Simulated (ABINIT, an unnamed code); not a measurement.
This is a calculation of TePt for the unnamed code. Atoms were shifted at random by some hundredths of an Å from the given cell, which wasn't relaxed again for these runs. The cell comes from a database or a generator and needn't be the stable form of this composition.

File input.yaml:

```yaml
crystal:
  lattice:
    - [3.55919028, 0.0, 0.0]
    - [0.0, 3.55919028, 0.0]
    - [0.0, 0.0, 3.55919028]
  atoms:
    - { symbol: Pt, position: [0.009247, 0.00197, -0.00263] }
    - { symbol: Te, position: [0.488354, 0.501627, 0.500261] }
hamiltonian:
  xc: pbe
  pseudopotentials: { kind: paw, paw: { folder: soft_1 } }
kpoints:
  mp_grid: { grid: [8, 8, 8] }
scf:
  occupations: { method: fermi_dirac, width: 0.05 }
output:
  forces: true
  stress: true
  eigenvalues: true
  write_density: true
  write_potential: true
  elf: true
  volumetric_format: npy
```

Potentials or basis: unnamed-code PAW soft_1.

Run with:

```sh
$ dft run input.yaml --threads 1 --pin off --max-ram 3584MiB --backend cpu --events-out ev --progress --plain --runs-dir out
```

Set up the same calculation for ABINIT 10.8.3 (patched build). Potentials or basis there: JTH PAW PBE v2.0, cutoff 435 eV.

As run (cutoffs and basis follow the program's own potentials, and thresholds, step limits or extra output files can differ):

run.abi

```
pp_dirpath "./"
pseudos "Pt.GGA_PBE-JTH.xml, Te.GGA_PBE-JTH.xml"

acell 3*1.0
rprim
     6.7258948546     0.0000000000     0.0000000000
     0.0000000000     6.7258948546     0.0000000000
     0.0000000000     0.0000000000     6.7258948546
ntypat 2
znucl 78 52
natom 2
typat 1 2
xcart
     0.0329118325     0.0070116049    -0.0093606704
     1.7381448100     1.7853859426     1.7805240887 Angstrom
chkprim 0
chksymtnons 0
tolsym 1.0e-6

ecut 16.0
pawecutdg 32.0
pawxcdev 0

kptopt 1
ngkpt 8 8 8
nshiftk 1
shiftk 0.0 0.0 0.0

ixc 11

nband 12
occopt 3
tsmear 0.00183747

nstep 100
tolvrs 1.0e-9

iomode 3
prtwf 0
prtden 0
prteig 0
prtebands 0
enunit 1
```

Potentials or basis: JTH PAW PBE v2.0.

The run is started by

```console
$ abinit run.abi > log 2>&1
```

Both were run:

|  | unnamed code | ABINIT |
| --- | --- | --- |
| Pressure | -9.6 GPa | -9.3 GPa |
| Largest force | 0.098 eV/Å | 0.076 eV/Å |
| Energy over the undisturbed cell | -1.9 meV/atom | -1.4 meV/atom |

The unnamed code's pressure holds a Pulay term of +0.04 GPa for its cutoff of 420 eV, which the other run lacks.

The potentials hold 34 and 16 valence electrons a cell.

Where the unnamed code's input types no cutoff or centring, it takes its own default and a Γ-centred mesh.

The undisturbed cell isn't at this level's minimum, so the move can lower the energy.

Pressure is positive in compression.

Wall-clock times with 2 atoms in the input: PBE single point in the unnamed code, 19 s on one thread of Intel Xeon at 2.3 GHz. The times give a sense of scale. The hosts were shared with other jobs. The unnamed code was a development build.
